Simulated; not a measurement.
## Structure relaxation of Tl3Rh

These are results of DFT PBE, scalar-relativistic, plane waves, PAW, not measurements. Cutoff 420 eV, Γ-centred k mesh, Gaussian smearing, no spin polarisation in the final step.

Tl3Rh was placed on the A15 structure type (Pm-3n, No. 223), with Rh in place of Si, Tl in place of Cr, at a guessed volume.

```yaml
crystal:
  lattice:
    - [5.92008, 0.00000, 0.00000]
    - [0.00000, 5.92008, 0.00000]
    - [0.00000, 0.00000, 5.92008]
  atoms:
    - { symbol: Tl, position: [0.00000, 0.50000, 0.25000] }
    - { symbol: Tl, position: [0.00000, 0.50000, 0.75000] }
    - { symbol: Tl, position: [0.25000, 0.00000, 0.50000] }
    - { symbol: Tl, position: [0.75000, 0.00000, 0.50000] }
    - { symbol: Tl, position: [0.50000, 0.75000, 0.00000] }
    - { symbol: Tl, position: [0.50000, 0.25000, 0.00000] }
    - { symbol: Rh, position: [0.00000, 0.00000, 0.00000] }
    - { symbol: Rh, position: [0.50000, 0.50000, 0.50000] }
```

Cell and atoms relax at zero pressure; the relaxation can't lower the symmetry of the start. After a coarse first stage the cell is made exact in the group found at 0.06 Å.

Formation energies are uncorrected and refer to the elements' standard structures at the same level.

**Question.** Which crystal results?

**Answer.** It keeps Pm-3n (No. 223). The result has the A15 structure. Conventional cell: a = 5.733 Å. Tl is coordinated by 2 Tl at 2.87 Å, 4 Rh at 3.20 Å and 8 Tl at 3.51 Å; around Rh lie 12 Tl at 3.20 Å.

```cif
data_structure
_symmetry_space_group_name_H-M 'Pm-3n'
_symmetry_Int_Tables_number 223
_cell_length_a 5.7332
_cell_length_b 5.7332
_cell_length_c 5.7332
_cell_angle_alpha 90.000
_cell_angle_beta 90.000
_cell_angle_gamma 90.000
_cell_volume 188.44
loop_
_atom_site_label
_atom_site_type_symbol
_atom_site_symmetry_multiplicity
_atom_site_Wyckoff_symbol
_atom_site_fract_x
_atom_site_fract_y
_atom_site_fract_z
_atom_site_occupancy
Tl1 Tl 6 c 0.00000 0.50000 0.25000 1
Rh1 Rh 2 a 0.00000 0.00000 0.00000 1
```

**Question.** What are its volume, energy, density and gap?

**Answer.** The volume per atom is 23.56 Å³ and the density is 12.62 g/cm³. The energy over the elements is 0.34 eV/atom. The gap on the 8×8×8 mesh is 0 eV (a metal).

The final run used a 8×8×8 mesh on its 8-atom cell and 0.10 eV smearing. For metals, differences of a few meV/atom aren't resolved. Spin–orbit coupling is left out. Symmetry constrained the relaxation, so the result can be a saddle point.

Cost: 3 runs of about 2.1 core-minutes in all, on Arm Neoverse V2 (shared hosts).